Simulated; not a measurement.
A strain series on SrHfN₂ (ordering on rocksalt): epitaxial in the xy plane

An ordered 4-atom cell of SrHfN₂ on the rocksalt lattice (R-3m), relaxed with r2SCAN in a PAW code, then strained (epitaxial in the xy plane; changes of length per length, axes as in the cell below) with the atoms relaxed again within the symmetry that is left. Space group R-3m (No. 166), trigonal; a = 3.341 Å, c = 17.711 Å in the conventional setting, 14.27 Å³ an atom. Sr has 6 N at 2.63 Å; Hf has 6 N at 2.26 Å; N has 3 Hf at 2.26 Å and 3 Sr at 2.63 Å. These are computed values for a spin-unpolarised cell that may be hypothetical; none is a measurement.

```yaml
crystal:
  lattice:
    - [1.67060, 0.96452, 5.90375]
    - [-1.67060, 0.96452, 5.90375]
    - [0.00000, -1.92904, 5.90375]
  atoms:
    - { symbol: Sr, position: [0.00000, 0.00000, 0.00000] }
    - { symbol: Hf, position: [0.50000, 0.50000, 0.50000] }
    - { symbol: N, position: [0.23280, 0.23280, 0.23280] }
    - { symbol: N, position: [0.76720, 0.76720, 0.76720] }
```

Gaps are the least over each mesh (r2SCAN 8×8×8, HSE06 6×6×6 when unstrained) and the special points, which keep their unstrained names; stress is the change from the unstrained cell, compression positive.

| strain (%) | free normal strain (%) | gap, r2SCAN (eV) | gap, HSE06 (eV) | edges, HSE06 | in-plane stress, r2SCAN (GPa) | energy rise, r2SCAN (meV/atom) |
| --- | --- | --- | --- | --- | --- | --- |
| -1.0 | +0.40 | 0.561 | 1.116 | Γ → F | +4.10 | 3.6 |
| -0.86 | +0.34 | 0.571 | 1.127 | Γ → F | +3.50 | 2.6 |
| 0.0 | 0.00 | 0.632 | 1.187 | Γ → F | 0.00 | 0.0 |
| +0.5 | -0.20 | 0.665 | 1.220 | Γ → F | -1.94 | 0.9 |
| +1.0 | -0.39 | 0.695 | 1.250 | Γ → F | -3.80 | 3.4 |
| +3.46 | -1.39 | 0.822 | – | – | -11.99 | 39.1 |
| +4.36 | -1.76 | 0.833 | – | – | -14.60 | 60.9 |

Between zero and the nearest strains the slope of the HSE06 gap against strain is +0.070 eV per percent for negative and +0.065 for positive strain.

No spin-orbit coupling is included; it can move band edges with weight on the heavy atoms by tenths of an eV.

Wall-clock times with 4 atoms in the input: r2SCAN single point (7 runs), 4.3 to 21 s each; HSE06 single point (5 runs), 1.7 to 5.5 min each. They ran on 2 to 4 threads of Arm Neoverse V1 or Intel Xeon at 2.5 GHz (Skylake/Cascade Lake), where recorded. Launch command of the longest: `dft run input.yaml --threads 2 --pin off --max-ram 2211MiB --backend cpu --events-out ev --progress --plain --runs-dir out`. This isn't a like-for-like benchmark. Some hosts were shared, and the program was a development build.
